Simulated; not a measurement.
Runs of the program on RuCl2. All rows change the cell; the cell of one of them follows. Symmetry: P-3m1, No. 164, trigonal system. Conventional cell: a = 3.550 Å, b = 3.550 Å, c = 5.726 Å, α = 90.00°, β = 90.00°, γ = 120.00°. Ru (site symmetry -3m) is surrounded by 6 Cl at 2.51 Å. Cl (site symmetry 3m) is surrounded by 3 Ru at 2.51 Å. The cell comes from a database or a generator and needn't be the stable form of this composition.

| level | spin | U | k mesh | hubbard projectors | double counting | gap on the mesh (eV) | pressure (GPa) | moment (μB) | largest force (eV/Å) |
| --- | --- | --- | --- | --- | --- | --- | --- | --- | --- |
| PBEsol+U | collinear, antiferromagnetic start | Ru d U = 2 eV | 6 × 6 × 6 | ortho-atomic (the default) | fll (the default) | (b) | -9.0 | 0.00 | 1.74 |
| PBEsol | collinear, ferrimagnetic start | - | 6 × 6 × 2 | - | - | 0.58 | (c) | 0.00 | 1.98 |
| PBE+U | collinear, antiferromagnetic start | Ru d U = 4 eV | 6 × 6 × 2 | ortho-atomic (the default) | fll (the default) | 2.88 | -2.9 | 0.00 | 1.15 |
| PBE | collinear, antiferromagnetic start | - | 6 × 6 × 6 | - | - | (a) | -5.9 | 0.00 | 1.62 |

Alike in all rows: task single point; potentials or basis built-in PAW; cell another cell of the same crystal, with 6 atoms; cutoff (eV) 420; smearing gaussian 0.05 eV.

Task: Estimate the missing entries.

Result: (a) 0.62; (b) 1.64; (c) -10.4.

Caveats: forces of over 1 eV/Å show positions far from the minimum, so gaps and moduli don't describe the material at rest; the magnetic or orbital state may not be the lowest (some runs); the PAW data sets come from PBE, with cores solved anew for the run's functional, which leaves a small shift of forces and pressure (some runs).

A k mesh can miss the band edges, and the runs leave out spin-orbit coupling on Ru.

Not every run made on this cell is shown here.

Wall time of the runs with 6 atoms in the input: PBEsol single point, 14 s; PBE+U single point, 51 s; PBE single point, 53 s; PBEsol+U single point, 2 min. They ran on 2 threads of Arm Neoverse V1 or Arm Neoverse V2. Launch command: `dft run input.yaml --threads 2 --pin off --max-ram 5632MiB --backend cpu --events-out ev --progress --plain --runs-dir out`. Each time covers all that its run computed. The hosts were shared with other jobs. The program was a development build.
